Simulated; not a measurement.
**MoS2: a single-point run**

The task is a single-point run on MoS2. The structure is shown as the input types it. The cell is built on a prototype (fluorite) and needn't be the phase found in nature.

Method: density functional or hybrid calculation with the settings of its input, plane waves (as first typed).

6 further runs of the same task are left out: 2 for a known fault of the program, 4 that didn't finish.

**1. The starting structure**

It takes space group Fm-3m (No. 225, cubic). Conventional cell: a = 5.865 Å, b = 5.865 Å, c = 5.865 Å, α = 90.00°, β = 90.00°, γ = 90.00°. Mo (site symmetry m-3m) is surrounded by 8 S at 2.54 Å. S (site symmetry -43m) is surrounded by 4 Mo at 2.54 Å.

Structure file:

```cif
data_structure
_symmetry_space_group_name_H-M 'Fm-3m'
_symmetry_Int_Tables_number 225
_cell_length_a 5.8648
_cell_length_b 5.8648
_cell_length_c 5.8648
_cell_angle_alpha 90.000
_cell_angle_beta 90.000
_cell_angle_gamma 90.000
_cell_volume 201.72
loop_
_atom_site_label
_atom_site_type_symbol
_atom_site_symmetry_multiplicity
_atom_site_Wyckoff_symbol
_atom_site_fract_x
_atom_site_fract_y
_atom_site_fract_z
_atom_site_occupancy
Mo1 Mo 4 a 0.00000 0.00000 0.00000 1
S1 S 8 c 0.25000 0.75000 0.75000 1
```

**2. Running it**

Input file input.yaml:

```yaml
crystal:
  lattice:
    - [0.0, 2.9323968606, 2.9323968606]
    - [2.9323968606, 0.0, 2.9323968606]
    - [2.9323968606, 2.9323968606, 0.0]
  atoms:
    - { symbol: Mo, position: [0.0, 0.0, 0.0] }
    - { symbol: S, position: [0.25, 0.25, 0.25] }
    - { symbol: S, position: [0.75, 0.75, 0.75] }
kpoints:
  mp_grid: { grid: [4, 4, 4] }
hamiltonian:
  xc: hse06
scf:
  occupations: { method: fermi_dirac, width: 0.02 }
  n_extra_bands: 4
  max_iter: 64
output:
  forces: true
  stress: true
  eigenvalues: true
basis:
  ecutwfc: 160
```

On the command line:

```console
$ dft run input.yaml --threads 4 --pin off --max-ram 3686MiB --backend cpu --events-out ev --progress --plain --runs-dir out
```

Q: Will this input give a usable result? If not, why, and what should change?

The program finished normally, with warnings (cutoff below recommended, filled band counts differ across k points, stress exchange threshold loose). It gives a pressure of -22 GPa, which is large.

The suspect setting: basis.ecutwfc is 160. The cutoff lies far under what these potentials need. The potentials' recommended cutoff is 420 eV.

The test: delete basis.ecutwfc (the default then holds).

Of two timed runs behind this (inputs of 3 atoms), the shorter took 3.4 s of wall time and the longer 6.4 s, on 4 threads of Arm Neoverse V1. Of these: HSE06 single point, 6.4 s. The hosts were shared with other jobs. The program was a development build.
